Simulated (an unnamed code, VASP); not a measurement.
# AlGa26N27 (Al_Ga) in two plane-wave programs

Wanted: the spread between two codes on one cell, functional and k mesh. Of the first pair: The structure shown is the start of the unnamed-code relaxation below; VASP solves that cell, so the two are compared at the walk's first step.

Main program and level: unnamed code; plane waves, with VASP 6.6.1 beside it; r2SCAN.

## Step 1: Set-up

The cell holds 54 atoms: 26 Ga, 27 N and 1 Al. Cell: a = 9.542 Å, b = 9.542 Å, c = 9.542 Å, α = 60.0°, β = 60.0°, γ = 60.0°. It derives from GaN (GaN (F-43m)). Nearest the centre at fractional (0.333, 0.667, 0.667): Al54 at 0.05 Å, N43 at 1.93 Å, N41 at 1.96 Å, N44 at 1.96 Å, N35 at 1.97 Å, Ga23 at 3.14 Å, Ga26 at 3.14 Å, Ga7 at 3.17 Å. The cell carries charge −1.

Structure file:

```xyz
54
Lattice="0.0000 6.7473 6.7473 6.7473 0.0000 6.7473 6.7473 6.7473 0.0000" Properties=species:S:1:pos:R:3 pbc="T T T"
Ga    6.7247    6.7649   13.4536
Ga    8.9689    8.9676   13.4644
Ga    4.5278    4.5113    0.0381
Ga    2.2958    6.7587    8.9828
Ga    4.5400    8.9990    8.9690
Ga    6.7218    4.4855    2.2902
Ga   11.2387   13.4451   11.2474
Ga    6.7176    2.2327    4.5349
Ga    9.0093   11.2530   11.1978
Ga    6.7760    2.2900    8.9973
Ga    2.2298    4.4593    2.2739
Ga    4.4821    6.7032    2.2664
Ga    2.2989    2.2449    4.4982
Ga    4.5422    4.5186    4.5102
Ga    6.7007    6.7534    4.5153
Ga    4.5404    2.2226    6.7516
Ga    6.7123    4.4944    6.7828
Ga    6.7606   11.2455    4.5464
Ga    9.0228    6.7372   11.2042
Ga    4.4904    8.9473    4.5035
Ga    2.2448    4.5446    6.7293
Ga    4.4569    6.7322    6.7711
Ga    6.7559    8.9518    6.7681
Ga   11.2520   11.2069    8.9653
Ga    6.7665    6.7027    9.0084
Ga    9.0016    8.9467    8.9952
N     1.0789    1.1082    1.1367
N     3.3757    3.3756    1.1745
N     5.6424    5.5966    1.1624
N     3.3621    1.1709    3.3587
N     5.5972    3.3435    3.3430
N     7.8654    5.6037    3.4194
N     5.5771    1.1407    5.6105
N     7.9080    3.3827    5.5894
N    10.0956    5.5859    5.6004
N     1.1506    3.4109    3.3528
N     3.3674    5.6621    3.4038
N     5.5881    7.8627    3.3388
N     3.3619    3.3527    5.6666
N     5.6592    5.5989    5.5982
N     7.8888    7.8569    5.5782
N     5.6170    3.4229    7.8783
N     7.9135    5.5982    7.8591
N    10.1530    7.8970    7.8429
N     1.1444    5.6634    5.6440
N     3.3844    7.8323    5.6514
N     5.6223   10.0709    5.6237
N     3.4035    5.6594    7.8554
N     5.5881    7.9071    7.8794
N     7.8689   10.1529    7.9102
N     5.6624    5.6018   10.1431
N     7.8493    7.8657   10.0767
N    10.1556   10.0850   10.1229
Al    9.0158    6.7049    6.7293
```

## Step 2: unnamed code: relaxation, r2SCAN

The unnamed code runs on its PAW soft_1 files.

The two programs are compared at the cell with which this relaxation starts, whose forces are those of its first step.

File input.yaml:

```yaml
crystal:
  lattice:
    - [0.0, 6.74729083, 6.74729083]
    - [6.74729083, 0.0, 6.74729083]
    - [6.74729083, 6.74729083, 0.0]
  atoms:
    - { symbol: Ga, position: [0.0, 0.0, 0.0] }
    - { symbol: "N", position: [0.08333333, 0.08333333, 0.08333333] }
    - { symbol: Ga, position: [0.0, 0.0, 0.33333333] }
    - { symbol: "N", position: [0.08333333, 0.08333333, 0.41666667] }
    - { symbol: Ga, position: [0.0, 0.0, 0.66666667] }
    - { symbol: "N", position: [0.08333333, 0.08333333, 0.75] }
    - { symbol: Ga, position: [0.0, 0.33333333, 0.0] }
    - { symbol: "N", position: [0.08333333, 0.41666667, 0.08333333] }
    - { symbol: Ga, position: [0.0, 0.33333333, 0.33333333] }
    - { symbol: "N", position: [0.08333333, 0.41666667, 0.41666667] }
    - { symbol: Ga, position: [0.0, 0.33333333, 0.66666667] }
    - { symbol: "N", position: [0.08333333, 0.41666667, 0.75] }
    - { symbol: Ga, position: [0.0, 0.66666667, 0.0] }
    - { symbol: "N", position: [0.08333333, 0.75, 0.08333333] }
    - { symbol: Ga, position: [0.0, 0.66666667, 0.33333333] }
    - { symbol: "N", position: [0.08333333, 0.75, 0.41666667] }
    - { symbol: Ga, position: [0.0, 0.66666667, 0.66666667] }
    - { symbol: "N", position: [0.08333333, 0.75, 0.75] }
    - { symbol: Ga, position: [0.33333333, 0.0, 0.0] }
    - { symbol: "N", position: [0.41666667, 0.08333333, 0.08333333] }
    - { symbol: Ga, position: [0.33333333, 0.0, 0.33333333] }
    - { symbol: "N", position: [0.41666667, 0.08333333, 0.41666667] }
    - { symbol: Ga, position: [0.33333333, 0.0, 0.66666667] }
    - { symbol: "N", position: [0.41666667, 0.08333333, 0.75] }
    - { symbol: Ga, position: [0.33333333, 0.33333333, 0.0] }
    - { symbol: "N", position: [0.41666667, 0.41666667, 0.08333333] }
    - { symbol: Ga, position: [0.33333333, 0.33333333, 0.33333333] }
    - { symbol: "N", position: [0.41666667, 0.41666667, 0.41666667] }
    - { symbol: Ga, position: [0.33333333, 0.33333333, 0.66666667] }
    - { symbol: "N", position: [0.41666667, 0.41666667, 0.75] }
    - { symbol: Ga, position: [0.33333333, 0.66666667, 0.0] }
    - { symbol: "N", position: [0.41666667, 0.75, 0.08333333] }
    - { symbol: Ga, position: [0.33333333, 0.66666667, 0.33333333] }
    - { symbol: "N", position: [0.41666667, 0.75, 0.41666667] }
    - { symbol: Al, position: [0.33333333, 0.66666667, 0.66666667] }
    - { symbol: "N", position: [0.41666667, 0.75, 0.75] }
    - { symbol: Ga, position: [0.66666667, 0.0, 0.0] }
    - { symbol: "N", position: [0.75, 0.08333333, 0.08333333] }
    - { symbol: Ga, position: [0.66666667, 0.0, 0.33333333] }
    - { symbol: "N", position: [0.75, 0.08333333, 0.41666667] }
    - { symbol: Ga, position: [0.66666667, 0.0, 0.66666667] }
    - { symbol: "N", position: [0.75, 0.08333333, 0.75] }
    - { symbol: Ga, position: [0.66666667, 0.33333333, 0.0] }
    - { symbol: "N", position: [0.75, 0.41666667, 0.08333333] }
    - { symbol: Ga, position: [0.66666667, 0.33333333, 0.33333333] }
    - { symbol: "N", position: [0.75, 0.41666667, 0.41666667] }
    - { symbol: Ga, position: [0.66666667, 0.33333333, 0.66666667] }
    - { symbol: "N", position: [0.75, 0.41666667, 0.75] }
    - { symbol: Ga, position: [0.66666667, 0.66666667, 0.0] }
    - { symbol: "N", position: [0.75, 0.75, 0.08333333] }
    - { symbol: Ga, position: [0.66666667, 0.66666667, 0.33333333] }
    - { symbol: "N", position: [0.75, 0.75, 0.41666667] }
    - { symbol: Ga, position: [0.66666667, 0.66666667, 0.66666667] }
    - { symbol: "N", position: [0.75, 0.75, 0.75] }
  host:
    repeats: [3, 3, 3]
    atoms:
      - { symbol: Ga, position: [0.0, 0.0, 0.0] }
      - { symbol: "N", position: [0.25, 0.25, 0.25] }
total_charge: -1
basis:
  ecutwfc: 500
  xc_grid: 2
hamiltonian:
  xc: r2scan
  pseudopotentials: { kind: paw, paw: { folder: soft_1 } }
kpoints:
  mp_grid: { grid: [2, 2, 2], shift: [0.5, 0.5, 0.5] }
magnetization:
  spin_polarized: true
  initial_magnetization: 1
  spin_locking: { lock_magnetization: hard }
scf:
  occupations: { method: fixed }
  max_iter: 80
output:
  forces: true
  charged_corrections:
    epsilon: 6.0
    static_epsilon: 10.56
    defect_position: [0.333333, 0.666667, 0.666667]
relax:
  f_tol: 0.02
  max_steps: 80
  random_displacement: { amplitude: 0.05, seed: 1564 }
checkpoint:
  write: "../qm1_M1.relax.run"
  compress: false
  write_wavefunctions: true
  write_every: 100000
```

Launch:

```console
dft run input.yaml --threads 4 --pin off --max-ram 7536MiB --backend cpu --events-out ev --progress --plain --runs-dir out
```

Numbers of over 12 decimals in the logs are rounded to 6 here.

The program printed:

```text
Warning: This run holds its total moment fixed (magnetization.spin_locking.lock_magnetization: hard) and mixes its density by anderson or broyden (scf.mixing.algorithm, typed or taken by auto). Slabs with a fixed moment have converged under broyden above another state at the same moment, at the default mixing steps and at smaller ones, and under scf.lower_state_search: standard, light or off a state that such a mixer [...]
Engine: dft, aarch64-unknown-linux-gnu
Pseudopotentials: kind: paw
Pseudopotential: Ga, paw, valence charge 13, recommended cutoff 500 eV (meta_gga), soft_1/Ga.paw
Pseudopotential: N, paw, valence charge 5, recommended cutoff 500 eV (meta_gga), soft_1/N.paw
Pseudopotential: Al, paw, valence charge 3, recommended cutoff 500 eV (meta_gga), soft_1/Al.paw
Functional definition: r2SCAN
  parameter k0 = 0.174
  parameter k1 = 0.065
  parameter a1 = 4.9479
  exchange = r2scan_x(k0 = k0, k1 = k1, a1 = a1)
  correlation = r2scan_c
Crystal: 54 atoms, lattice volume = 614.353 Å³
Basis set: ecut = 500 eV, 15593 PW (Γ), exchange–correlation on 144×144×144 points (8 copies of the dense FFT grid, shifted against one another)
Bands: 293, of which v1, the nominal top of the filled ones, is band 239 counted from 1 (238 counted from 0)
Symmetry: 1 space group operations
k-points: 4 of 8 (time reversal used)
Non-local potential: Ga, projectors of the file, l = 0: 2, l = 1: 2, l = 2: 3, l = 3: 1
Non-local potential: N, projectors of the file, l = 0: 2, l = 1: 2, l = 2: 1
Non-local potential: Al, projectors of the file, l = 0: 2, l = 1: 2, l = 2: 1
PAW form: soft (Blöchl's): semilocal exchange-correlation on the pseudo side does not see the compensation charge
PAW frozen core: Ga, regenerated for the run's functional (the file was generated under x = pbe(κ = 0.804, μ = 0.219515), c = pbe(β = 0.066725))
PAW frozen core: N, regenerated for the run's functional (the file was generated under x = pbe(κ = 0.804, μ = 0.219515), c = pbe(β = 0.066725))
PAW frozen core: Al, regenerated for the run's functional (the file was generated under x = pbe(κ = 0.804, μ = 0.219515), c = pbe(β = 0.066725))
PAW one-centre angular grid: Ga, 590 points (default); XC on 160 Gauss nodes
PAW one-centre angular grid: N, 302 points (default); XC on 160 Gauss nodes
PAW one-centre angular grid: Al, 302 points (default); XC on 160 Gauss nodes
Initial density: superposition of atomic densities (chi_scale 0.1, normalization cell, long waves kept (reshape's long-wave potential 0.10 eV rms))
Starting moments: Σ|m| = 1 μB on 54 of 54 sites
Initial wavefunctions: pseudopotential atomic-orbital guess
Functional: x = r2scan, c = r2scan; τ floored in thin density (d = 2e-4 eV/Å³)
SCF iter   1: F=—  HF=-109511.459651 eV  |F-HF|=—  |Δ(HF+E_count)|=         —  Δρ=5.61e-2 (↑5.41e-2 ↓5.61e-2)  dr2=6.48e1  dr2_τ=1.99e0  dr2_m=2.52e-2  M=1.000 μB ∫|m|=1.038 μB  β_m=1.20  ethr=3.10e-3  ⟨swp⟩=4.0  Hψ=6206  notcnv=0  defer=390
preconditioner: auto → Resta (q_TF=auto, 2.616 Å⁻¹)  ε∞=4.4  [insulator: Δε(μ)=0.592 eV  Ē_g=17.689 eV  n_scr=168 (ndim 8)  ℏωp=32.7 eV  f_vac=0.000  ε∞_Penn≈4.4]
spin=Collinear: Resta preconditioning applied to the charge; magnetization (m = ρ↑ − ρ↓) channel mixes plain (no charge-response kernel on spin).
SCF iter   2: F=—  HF=-109501.265204 eV  |F-HF|=—  |Δ(HF+E_count)|=    1.02e1  Δρ=3.52e-2 (↑3.52e-2 ↓3.46e-2)  dr2=2.27e1  dr2_τ=9.86e-2  dr2_m=7.72e-4  M=1.000 μB ∫|m|=1.073 μB  β_m=1.20  ethr=3.10e-3  ⟨swp⟩=2.0  Hψ=4402  notcnv=0  defer=402  κ⁻¹=1.0e0(r=1)
SCF iter   3: F=—  HF=-109499.800790 eV  |F-HF|=—  |Δ(HF+E_count)|=    1.46e0  Δρ=1.68e-2 (↑1.63e-2 ↓1.68e-2)  dr2=3.63e0  dr2_τ=2.24e-2  dr2_m=1.10e-3  M=1.000 μB ∫|m|=1.087 μB  β_m=1.20  ethr=3.10e-3  ⟨swp⟩=2.0  Hψ=3869  notcnv=0  defer=398  κ⁻¹=7.7e-2(r=2)
SCF iter   4: F=—  HF=-109499.932175 eV  |F-HF|=—  |Δ(HF+E_count)|=   1.31e-1  Δρ=9.57e-3 (↑9.57e-3 ↓9.33e-3)  dr2=1.17e0  dr2_τ=1.18e-2  dr2_m=2.93e-4  M=1.000 μB ∫|m|=1.080 μB  β_m=1.20  ethr=7.61e-4  ⟨swp⟩=2.0  Hψ=2286  notcnv=0  defer=414  κ⁻¹=9.7e-3(r=3)
SCF iter   5: F=—  HF=-109499.897603 eV  |F-HF|=—  |Δ(HF+E_count)|=   3.46e-2  Δρ=2.23e-3 (↑2.23e-3 ↓1.83e-3)  dr2=4.54e-2  dr2_τ=4.00e-4  dr2_m=6.07e-4  M=1.000 μB ∫|m|=1.079 μB  β_m=1.20  ethr=2.45e-4  ⟨swp⟩=3.0  Hψ=3255  notcnv=0  defer=417  κ⁻¹=2.2e-4(r=4)
[...]
k-point 3 ↓: bands = [... 235 lower, 8.8537, 8.9645, 9.0992, 13.2275, 13.4529, 13.8018, 14.3296, 14.4287, ... 50 higher]
--- Relaxed structure (4 steps of the walk, 4 accepted, 0 SCFs on fresh bases) ---
  F+E_penalty+E_count = -109501.27772943 eV   max|allowed force component| = 1.877e-2 eV/Å
  atoms:
    - { symbol: Ga, position: [-0.000567355, 0.000893708, -0.00040289] }
    - { symbol: N, position: [0.082767, 0.084136, 0.083010] }
    - { symbol: Ga, position: [-0.000652777, 0.000900338, 0.332973] }
    - { symbol: N, position: [0.082791, 0.084104, 0.416285] }
    - { symbol: Ga, position: [6.670464818269013e-5, -2.8767901511307744e-5, 0.666337] }
    - { symbol: N, position: [0.082662, 0.084155, 0.749698] }
    - { symbol: Ga, position: [-0.000742859, 0.334195, -0.000349494] }
    - { symbol: N, position: [0.082730, 0.417535, 0.082852] }
    - { symbol: Ga, position: [-0.000674723, 0.334235, 0.332972] }
    - { symbol: N, position: [0.082738, 0.417552, 0.416194] }
    - { symbol: Ga, position: [-0.000615755, 0.334291, 0.666083] }
    - { symbol: N, position: [0.082699, 0.417530, 0.749690] }
    - { symbol: Ga, position: [7.524872231612356e-5, 0.667642, -0.00128083] }
    - { symbol: N, position: [0.082776, 0.750927, 0.082889] }
    - { symbol: Ga, position: [-0.000665175, 0.667455, 0.333044] }
    - { symbol: N, position: [0.082705, 0.750893, 0.416339] }
    - { symbol: Ga, position: [-9.370965050825575e-6, 0.667546, 0.666410] }
    - { symbol: N, position: [0.089186, 0.748644, 0.747469] }
    - { symbol: Ga, position: [0.332780, 0.000838278, -0.000322707] }
    - { symbol: N, position: [0.416128, 0.084107, 0.083151] }
    - { symbol: Ga, position: [0.332814, -6.607573643263587e-5, 0.333648] }
    - { symbol: N, position: [0.416147, 0.084082, 0.416317] }
    - { symbol: Ga, position: [0.332738, 0.000126592, 0.666263] }
    - { symbol: N, position: [0.415920, 0.084273, 0.749572] }
    - { symbol: Ga, position: [0.332738, 0.334748, -0.00117249] }
    - { symbol: N, position: [0.416162, 0.417525, 0.082835] }
    - { symbol: Ga, position: [0.332666, 0.334154, 0.332967] }
    - { symbol: N, position: [0.416093, 0.417489, 0.416351] }
    - { symbol: Ga, position: [0.332811, 0.334914, 0.666389] }
    - { symbol: N, position: [0.413801, 0.424059, 0.747611] }
    - { symbol: Ga, position: [0.332768, 0.667588, -0.00126844] }
    - { symbol: N, position: [0.415933, 0.750651, 0.083174] }
    - { symbol: Ga, position: [0.332829, 0.667525, 0.333652] }
    - { symbol: N, position: [0.413813, 0.748632, 0.422926] }
    - { symbol: Al, position: [0.332624, 0.667524, 0.666310] }
    - { symbol: N, position: [0.413708, 0.748815, 0.747457] }
    - { symbol: Ga, position: [0.666197, 0.000780593, -0.000360025] }
    - { symbol: N, position: [0.749518, 0.084132, 0.083053] }
    - { symbol: Ga, position: [0.666016, 0.000930257, 0.333006] }
    - { symbol: N, position: [0.749406, 0.084189, 0.416309] }
    - { symbol: Ga, position: [0.666008, 0.000876399, 0.666306] }
    - { symbol: N, position: [0.749494, 0.084232, 0.749601] }
    - { symbol: Ga, position: [0.666133, 0.334079, -0.000367422] }
    - { symbol: N, position: [0.749350, 0.417493, 0.083012] }
    - { symbol: Ga, position: [0.666106, 0.334133, 0.332923] }
    - { symbol: N, position: [0.749285, 0.417524, 0.416333] }
    - { symbol: Ga, position: [0.665173, 0.334872, 0.666378] }
    - { symbol: N, position: [0.749268, 0.417577, 0.749714] }
    - { symbol: Ga, position: [0.665967, 0.667486, -0.000313202] }
    - { symbol: N, position: [0.749510, 0.750679, 0.083153] }
    - { symbol: Ga, position: [0.665121, 0.667593, 0.333761] }
    - { symbol: N, position: [0.749225, 0.750950, 0.416335] }
    - { symbol: Ga, position: [0.664995, 0.667660, 0.666449] }
    - { symbol: N, position: [0.749385, 0.750745, 0.749615] }
```

The job ended after 11 min (4 threads of Arm Neoverse V1, shared host; peak memory 6 GiB).

[end of part 1 of 2]

[Lines on the potential files, build, host, timing and source positions are cut from VASP's logs without a mark.]

[Logs are printed without paths, hosts, clocks, repeated set-up lines and the standing remarks that a program may print on its own settings, such as how far it seeks lower states.]

[Hosts, paths, dates, database ids (printed as entryN), source tags and the programs' standing remarks are cut or masked in the printed files.]

[VASP runs that did not converge can be left out without a line of their own.]
